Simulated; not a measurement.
# NiF2 (element-swapped structure): how the settings move a single-point run

How sensitive is a single-point run of NiF2 (element-swapped structure) to its settings? A reference run comes first, then four runs with altered input.

Method: reference: DFT PBEsol, plane waves, PAW, scalar-relativistic, collinear spin.

**1. Starting point**

Symmetry: P4_2/mnm, No. 136, tetragonal system. Conventional cell: a = 4.721 Å, b = 4.721 Å, c = 3.103 Å, α = 90.00°, β = 90.00°, γ = 90.00°. Around Ni (site symmetry mmm) lie 6 F at 2.03 Å. F (site symmetry m2m) is surrounded by 3 Ni at 2.03 Å.

Structure file:

```
Ni F
1.0
     4.72051    0.00000    0.00000
     0.00000    4.72051    0.00000
     0.00000    0.00000    3.10304
Ni F
2 4
Cartesian
  0.0000 0.0000 0.0000
  2.3603 2.3603 1.5515
  1.4350 1.4350 0.0000
  3.2855 3.2855 0.0000
  3.7953 0.9252 1.5515
  0.9252 3.7953 1.5515
```

**2. Baseline**

Input file input.yaml:

```yaml
crystal:
  lattice:
    - [4.72051069, 0.0, 0.0]
    - [0.0, 4.72051069, 0.0]
    - [0.0, 0.0, 3.10303562]
  atoms:
    - { symbol: Ni, position: [0.0, 0.0, 0.0], spin: 1.6 }
    - { symbol: Ni, position: [0.5, 0.5, 0.5], spin: -1.6 }
    - { symbol: F, position: [0.304, 0.304, 0.0] }
    - { symbol: F, position: [0.696, 0.696, 0.0] }
    - { symbol: F, position: [0.804, 0.196, 0.5] }
    - { symbol: F, position: [0.196, 0.804, 0.5] }
kpoints:
  mp_grid: { grid: [4, 4, 6], shift: [0, 0, 0] }
magnetization:
  spin_polarized: true
scf:
  occupations: { method: gaussian, width: 0.0179 }
hamiltonian:
  pseudopotentials: { kind: paw }
  xc: pbesol
basis:
  ecutwfc: 420
output:
  forces: true
  stress: true
  eigenvalues: true
```

On the command line:

```console
> dft run input.yaml --threads 1 --pin off --max-ram 2560MiB --backend cpu --events-out ev --progress --plain --runs-dir out
```

Output, shortened:

```text
Warning: RAYON_NUM_THREADS=1 ignored (pool sized by the plan → 1); use --threads N
[...]
Pseudopotentials: kind: paw
Pseudopotential: Ni, paw, valence charge 18, recommended cutoff 420 eV (normal), Ni.paw
Pseudopotential: F, paw, valence charge 7, recommended cutoff 420 eV (normal), F.paw
Functional definition: PBEsol
[...]
Crystal: 6 atoms, lattice volume = 69.146 Å³
Basis set: ecut = 420 eV, 1363 PW (Γ), exchange–correlation on 64×64×48 points (8 copies of the dense FFT grid, shifted against one another)
Bands: 41, of which v1, the nominal top of the filled ones, is band 32 counted from 1 (31 counted from 0)
Symmetry: 8 space group operations
Space group: Cmmm (ITA 65), of the structure as read, at distance tolerance 4.1e-5 Å
[...]
Free energy (F): -14810.277472 eV
[...]
E sigma→0 (E₀):  -14810.277472 eV
Fermi energy:    6.910018 eV
[...]
--- Forces (eV/Å), atoms counted from 1 ---
  atom   1  Ni    -0.00000000    -0.00000000     0.00000000
  atom   2  Ni     0.00000000     0.00000000     0.00000000
  atom   3  F      0.02499186     0.02499186     0.00000000
  atom   4  F     -0.02499186    -0.02499186     0.00000000
  atom   5  F      0.02498304    -0.02498304     0.00000000
  atom   6  F     -0.02498304     0.02498304     0.00000000
[...]
--- Stress (GPa, compression-positive) ---
       -6.001700      -0.000020       0.000000
       -0.000020      -6.001700       0.000000
        0.000000       0.000000      -7.348341
  P = ⅓ Tr σ = -6.4506 GPa (-64.506 kbar)
--- Band table (eV; the first three rows and the last of 56) ---
[...]
```

Run time: 9.1 s. Hardware: 1 thread of Intel Xeon Platinum 8488C (Sapphire Rapids), shared host; peak memory 0.49 GiB.

**3. Changed: hubbard.sites [{species: Ni, l: d, u_eff: 3.0}], hubbard.double_counting fll, ecutwfc 350 eV, xc_grid 4**

input.yaml: that of step 2 with these lines changed.

```diff
@@ -21,4 +21,6 @@
   xc: pbesol
+  hubbard: { sites: [{ species: Ni, l: d, u_eff: 3.0 }], double_counting: fll }
 basis:
-  ecutwfc: 420
+  ecutwfc: "350 eV"
+  xc_grid: 4
 output:
```

On the command line:

```console
> dft run input.yaml --threads 1 --pin off --max-ram 2560MiB --backend cpu --events-out ev --progress --plain --runs-dir out
```

Output:

```text
Warning: basis.ecutwfc = 350 eV is below the records' recommended 420 eV, and the density's cutoff is lower with it unless basis.ecutrho_ratio is high enough to keep the records' density cutoff: compare with a run at a higher cutoff
Warning: RAYON_NUM_THREADS=1 ignored (pool sized by the plan → 1); use --threads N
Ni: projections on atomic orbitals take those of the free atom [Ne] 3s2 3p6 3d8 4s2, of charge +0.00 (hamiltonian.pseudopotentials.projection_atoms); the dataset's partial waves leave at most 1.6e-6 of an orbital's norm unspanned inside its sphere
F: projections on atomic orbitals take those of the free atom [He] 2s2 2p5, of charge +0.00 (hamiltonian.pseudopotentials.projection_atoms); the dataset's partial waves leave at most 1.6e-8 of an orbital's norm unspanned inside its sphere
Engine: dft, x86_64-unknown-linux-gnu
Pseudopotentials: kind: paw
Pseudopotential: Ni, paw, valence charge 18, recommended cutoff 420 eV (normal), Ni.paw
Pseudopotential: F, paw, valence charge 7, recommended cutoff 420 eV (normal), F.paw
Functional definition: PBEsol
  exchange = pbesol_x
  correlation = pbesol_c
Crystal: 6 atoms, lattice volume = 69.146 Å³
Basis set: ecut = 350 eV, 1017 PW (Γ), exchange–correlation on 120×120×80 points (64 copies of the dense FFT grid, shifted against one another)
Bands: 41, of which v1, the nominal top of the filled ones, is band 32 counted from 1 (31 counted from 0)
Symmetry: 8 space group operations
Space group: Cmmm (ITA 65), of the structure as read, at distance tolerance 4.1e-5 Å
Magnetic group: BNS 136.498 (UNI 1158), of the structure as read, at distance tolerance 4.1e-5 Å
k-points: 28 of 96
Non-local potential: Ni, projectors of the file, l = 0: 3, l = 1: 2, l = 2: 3, l = 3: 1
Non-local potential: F, projectors of the file, l = 0: 2, l = 1: 2, l = 2: 1
PAW form: soft (Blöchl's): semilocal exchange-correlation on the pseudo side does not see the compensation charge
PAW frozen core: Ni, regenerated for the run's functional, and the local potential with it (the file was generated under x = pbe(κ = 0.804, μ = 0.2195149727645171), c = pbe(β = 0.06672455060314922))
PAW frozen core: F, regenerated for the run's functional, and the local potential with it (the file was generated under x = pbe(κ = 0.804, μ = 0.2195149727645171), c = pbe(β = 0.06672455060314922))
PAW one-centre angular grid: Ni, 590 points (default); XC on 64 Gauss nodes
PAW one-centre angular grid: F, 110 points (default); XC on 64 Gauss nodes
Initial density: superposition of atomic densities (chi_scale 0.1, normalization cell, long waves kept (reshape's long-wave potential 0.03 eV rms))
Starting moments: Σ|m| = 3.2 μB on 2 of 6 sites
Starting magnetic order: altermagnet, d-wave, planar spin-momentum locking; spin-degenerate planes through Γ normal to [0 1 0], [1 0 0] of the run's lattice
Initial wavefunctions: pseudopotential atomic-orbital guess
Functional: x = pbesol(κ = 0.804, μ = 0.12345679012345678), c = pbesol(β = 0.046)
SCF iter   1: F=—  HF=-14841.399244 eV  |F-HF|=—  |Δ(HF+E_count)|=         —  Δρ=3.23e-1 (↑3.23e-1 ↓3.23e-1)  dr2=1.95e2  dr2_m=9.55e0  M=0.000 μB ∫|m|=0.431 μB  β_m=0.30  ethr=3.10e-3  ⟨swp⟩=5.8  Hψ=8550  notcnv=0  defer=1
preconditioner: auto → Resta (q_TF=auto, 2.693 Å⁻¹)  ε∞=4.4  [insulator: Δε(μ)=0.019 eV  Ē_g=16.687 eV  σ=0.018 eV  W_gap=0.53  n_scr=22 (ndim 8)  ℏωp=30.9 eV  f_vac=0.088  D(μ)=9.94/eV (n_scr^D=160)  ε∞_Penn≈4.4]
spin=Collinear: Resta preconditioning applied to the charge; magnetization (m = ρ↑ − ρ↓) channel mixes plain (no charge-response kernel on spin).
SCF iter   2: F=—  HF=-14807.267453 eV  |F-HF|=—  |Δ(HF+E_count)|=    3.41e1  Δρ=8.45e-2 (↑8.45e-2 ↓8.45e-2)  dr2=3.31e0  dr2_m=1.59e0  M=0.000 μB ∫|m|=3.237 μB  β_m=1.00  ethr=3.10e-3  ⟨swp⟩=4.0  Hψ=5953  notcnv=0  defer=170
SCF iter   3: F=—  HF=-14806.550230 eV  |F-HF|=—  |Δ(HF+E_count)|=   7.17e-1  Δρ=3.80e-2 (↑3.80e-2 ↓3.80e-2)  dr2=1.02e0  dr2_m=5.78e-2  M=0.000 μB ∫|m|=3.446 μB  β_m=1.00  ethr=3.10e-3  ⟨swp⟩=3.0  Hψ=4948  notcnv=0  defer=188
SCF iter   4: F=—  HF=-14807.519241 eV  |F-HF|=—  |Δ(HF+E_count)|=   9.69e-1  Δρ=1.82e-2 (↑1.82e-2 ↓1.82e-2)  dr2=5.18e-1  dr2_m=2.30e-2  M=0.000 μB ∫|m|=3.533 μB  β_m=0.30  ethr=1.59e-3  ⟨swp⟩=3.0  Hψ=4974  notcnv=0  defer=186
Mixer restart at iter 4: flushing history
spin-set hold released at iteration 4 (site moments contracting): the magnetisation degrees of freedom join the quasi-Newton model from the next iteration; the mixer history was flushed
SCF iter   5: F=—  HF=-14808.013634 eV  |F-HF|=—  |Δ(HF+E_count)|=   4.94e-1  Δρ=1.53e-2 (↑1.53e-2 ↓1.53e-2)  dr2=8.69e-2  dr2_m=1.10e-1  M=0.000 μB ∫|m|=3.700 μB  β_m=0.49  ethr=8.09e-4  ⟨swp⟩=3.0  Hψ=4068  notcnv=0  defer=186
SCF iter   6: F=—  HF=-14808.629454 eV  |F-HF|=—  |Δ(HF+E_count)|=   6.16e-1  Δρ=1.27e-2 (↑1.27e-2 ↓1.27e-2)  dr2=7.04e-2  dr2_m=7.45e-2  M=0.000 μB ∫|m|=3.761 μB  β_m=0.75  ethr=1.36e-4  ⟨swp⟩=2.2  Hψ=3607  notcnv=0  defer=186
SCF iter   7: F=—  HF=-14808.914784 eV  |F-HF|=—  |Δ(HF+E_count)|=   2.85e-1  Δρ=1.76e-3 (↑1.75e-3 ↓1.76e-3)  dr2=5.98e-3  dr2_m=7.66e-4  M=0.000 μB ∫|m|=3.818 μB  β_m=0.81  ethr=1.10e-4  ⟨swp⟩=3.0  Hψ=4364  notcnv=0  defer=186
SCF iter   8: F=—  HF=-14808.915458 eV  |F-HF|=—  |Δ(HF+E_count)|=   6.74e-4  Δρ=4.96e-4 (↑4.96e-4 ↓4.86e-4)  dr2=2.50e-4  dr2_m=4.64e-5  M=0.000 μB ∫|m|=3.809 μB  β_m=0.80  ethr=9.35e-6  ⟨swp⟩=2.5  Hψ=3660  notcnv=0  defer=186
SCF iter   9: F=—  HF=-14808.915506 eV  |F-HF|=—  |Δ(HF+E_count)|=   4.85e-5  Δρ=2.26e-4 (↑2.18e-4 ↓2.26e-4)  dr2=5.62e-5  dr2_m=5.29e-6  M=0.000 μB ∫|m|=3.808 μB  β_m=0.83  ethr=3.91e-7  ⟨swp⟩=2.0  Hψ=3962  notcnv=0  defer=186
SCF iter  10: F=—  HF=-14808.915523 eV  |F-HF|=—  |Δ(HF+E_count)|=   1.69e-5  Δρ=1.15e-4 (↑9.44e-5 ↓1.15e-4)  dr2=1.28e-5  dr2_m=3.14e-6  M=0.000 μB ∫|m|=3.808 μB  β_m=0.84  ethr=8.79e-8  ⟨swp⟩=2.1  Hψ=3405  notcnv=0  defer=186
SCF iter  11: F=—  HF=-14808.915522 eV  |F-HF|=—  |Δ(HF+E_count)|=   8.61e-7  Δρ=3.78e-5 (↑3.78e-5 ↓1.48e-5)  dr2=1.11e-6  dr2_m=1.71e-7  M=0.000 μB ∫|m|=3.808 μB  β_m=0.88  ethr=2.01e-8  ⟨swp⟩=2.2  Hψ=3058  notcnv=0  defer=186
SCF iter  12: F=—  HF=-14808.915522 eV  |F-HF|=—  |Δ(HF+E_count)|=   2.46e-7  Δρ=2.20e-5 (↑1.95e-5 ↓2.20e-5)  dr2=6.79e-7  dr2_m=1.70e-8  M=0.000 μB ∫|m|=3.808 μB  β_m=0.78  ethr=1.73e-9  ⟨swp⟩=2.0  Hψ=3875  notcnv=0  defer=186
SCF iter  13: F=—  HF=-14808.915522 eV  |F-HF|=—  |Δ(HF+E_count)|=   6.47e-8  Δρ=1.03e-5 (↑5.54e-6 ↓1.03e-5)  dr2=1.12e-7  dr2_m=6.70e-9  M=0.000 μB ∫|m|=3.808 μB  β_m=0.76  ethr=1.06e-9  ⟨swp⟩=2.4  Hψ=3366  notcnv=0  defer=186
SCF iter  14: F=-14808.915522 eV  HF=-14808.915522 eV  |F-HF|=1.62e-9  |Δ(HF+E_count)|=   4.64e-9  Δρ=1.93e-6 (↑9.79e-7 ↓1.93e-6)  dr2=5.12e-9  dr2_m=2.64e-10  M=0.000 μB ∫|m|=3.808 μB  ethr=1.56e-10  ⟨swp⟩=9.1  Hψ=8884  notcnv=0
SCF 1 converged in 14 iterations: F = -14808.915522 eV  dr2 = 5.12e-9
SCF converged after 14 iterations
Magnetization: 0.0000 μB (32.0000 up, 32.0000 down)
Absolute magnetization: 3.8096 μB (∫|ρ↑−ρ↓|, with the PAW one-centre terms)
Spin contamination: 1.9585 ħ² per cell (⟨S²⟩ above its minimum at these occupations)
Per-site moments (μB) at R_I (Å): [(1.6917703372701698, 0.8371466039862973), (-1.6917730506122683, 0.8371466039862973), (-0.036294707306180576, 0.8371466039862973), (-0.036294707306180535, 0.8371466039862974), (0.03629639991917311, 0.8371466039862973), (0.03629639991917312, 0.8371466039862973)]
Free energy (F): -14808.915522 eV
Harris-Foulkes:  -14808.915522 eV  (|F-HF|=1.62e-9)
Internal energy: -14808.915522 eV  (E = F + TS)
E sigma→0 (E₀):  -14808.915522 eV
Fermi energy:    6.659997 eV
--- Per-component energies (eV) ---
  E_band       = -1106.565322
  E_kinetic    = 1374.420417
  E_local      = -11423.693868  (includes V_loc(G=0)·N_el)
  E_nonlocal   = 1581.700390
  E_hartree    = 4658.753154
  E_xc         = -475.151443
  E_vxc        = -613.254673  (∫ρ·V_xc dr)
  E_hubbard    = 0.740379  (on-site DFT+U / exact-exchange correction)
  E_vhub       = -23.250087  (the Hubbard potential's part of the band-sum identity)
  E_paw        = -3970.740448  (= ΣΔE_a)
  E_vpaw       = -1320.006030  (= ΣTr[D̂ρ^β])
  E_aug_tail   = 0.016869  (compensation charges beyond the density's cutoff)
  E_ewald      = -6555.525320
  E_core_change = 0.564348  (= ΣΔE_core)
  E_smearing   = -0.000000  (= −TS)
  E_closure    = -0.000000  (closes the sum)
  Σ components = -14808.915522   (vs F -14808.915522, Δ=0.00e0)
--- Forces (eV/Å), atoms counted from 1 ---
  atom   1  Ni    -0.00000000    -0.00000000     0.00000000
  atom   2  Ni     0.00000000     0.00000000     0.00000000
  atom   3  F      0.02743000     0.02743000     0.00000000
  atom   4  F     -0.02743000    -0.02743000     0.00000000
  atom   5  F      0.02743458    -0.02743458     0.00000000
  atom   6  F     -0.02743458     0.02743458     0.00000000
  max |Σ_I F_I| component: 6.94e-18 eV/Å
--- Stress (GPa, compression-positive) ---
       -4.355173      -0.000031       0.000000
       -0.000031      -4.355173       0.000000
        0.000000       0.000000      -5.358206
  P = ⅓ Tr σ = -4.6895 GPa (-46.895 kbar)
--- Band table (eV; the first three rows and the last of 56) ---
  k-point 0 ↑: bands = ["-97.7168", "-95.5324", "-58.3207", "-58.2117", "-58.1594", "-56.1386", "-56.0856", "-56.0657", "-16.9474", "-16.2191", "-16.1880", "-16.1497", "-1.1292", "-0.2707", "-0.0044", "0.5508", "1.5203", "1.5246", "1.5895", "1.6906", "2.7988", "2.8683", "3.2267", "3.2745", "3.2933", "3.3229", "3.5159", "3.7122", "3.8126", "4.7008", "4.9378", "5.1047", "8.6807", "8.8419", "9.4232", "15.1125", "15.1951", "15.9333", "18.4034", "19.2710", "20.2165"]
  k-point 1 ↑: bands = ["-97.7167", "-95.5323", "-58.3228", "-58.2116", "-58.1591", "-56.1411", "-56.0854", "-56.0655", "-16.8559", "-16.2214", "-16.1917", "-16.1355", "-0.9057", "-0.1777", "-0.0003", "0.7540", "1.1838", "1.2190", "1.7357", "1.8597", "2.0486", "2.7352", "2.7408", "3.2523", "3.3723", "3.5228", "3.5339", "3.7078", "4.1170", "4.7076", "4.8574", "4.8808", "8.6280", "8.6837", "10.2931", "15.8494", "15.9397", "16.0751", "18.5367", "19.3388", "19.4630"]
  k-point 2 ↑: bands = ["-97.7165", "-95.5320", "-58.3272", "-58.2114", "-58.1587", "-56.1461", "-56.0852", "-56.0649", "-16.6309", "-16.2384", "-16.2263", "-16.1080", "-0.4529", "-0.0020", "0.1943", "0.6510", "0.9529", "1.0793", "1.3083", "1.6621", "1.8710", "2.2925", "2.3734", "2.9078", "3.2565", "3.6097", "3.7101", "4.0181", "4.1099", "4.5683", "4.6676", "4.7906", "8.5101", "8.5240", "12.2185", "15.9693", "17.4731", "17.5467", "18.0122", "18.6404", "18.9844"]
  k-point 27 ↓: bands = ["-97.7163", "-95.5321", "-58.3294", "-58.2115", "-58.1587", "-56.1488", "-56.0853", "-56.0649", "-16.3728", "-16.3261", "-16.2645", "-16.1285", "-0.4613", "-0.3218", "0.2043", "0.2596", "0.3312", "0.6182", "1.5597", "1.7729", "2.4016", "2.7721", "2.8141", "2.9288", "3.1193", "3.7089", "3.8551", "3.9685", "4.3513", "4.3906", "4.4276", "4.6436", "8.4557", "8.6356", "14.5900", "14.9090", "16.6926", "16.7151", "17.7211", "17.7489", "17.9035"]
Occupation matrices written to <dir>
```

Wall time 8.5 s (1 thread of Intel Xeon Platinum 8488C (Sapphire Rapids), shared host); peak memory 0.53 GiB.

Changing the Hubbard U, cutoff and numerical grids moves the energy by +227.0 meV/atom, and the pressure goes from -6.5 to -4.7 GPa, the gap on the mesh goes from 1.05 to 3.11 eV and the absolute moment goes from 3.63 to 3.81 μB. The U term adds an energy of its own, so the shift says nothing about which run is better. The log warns that the cutoff is under what these potentials recommend, so the shift holds truncation error.

(Continued in part 2 of 3.)
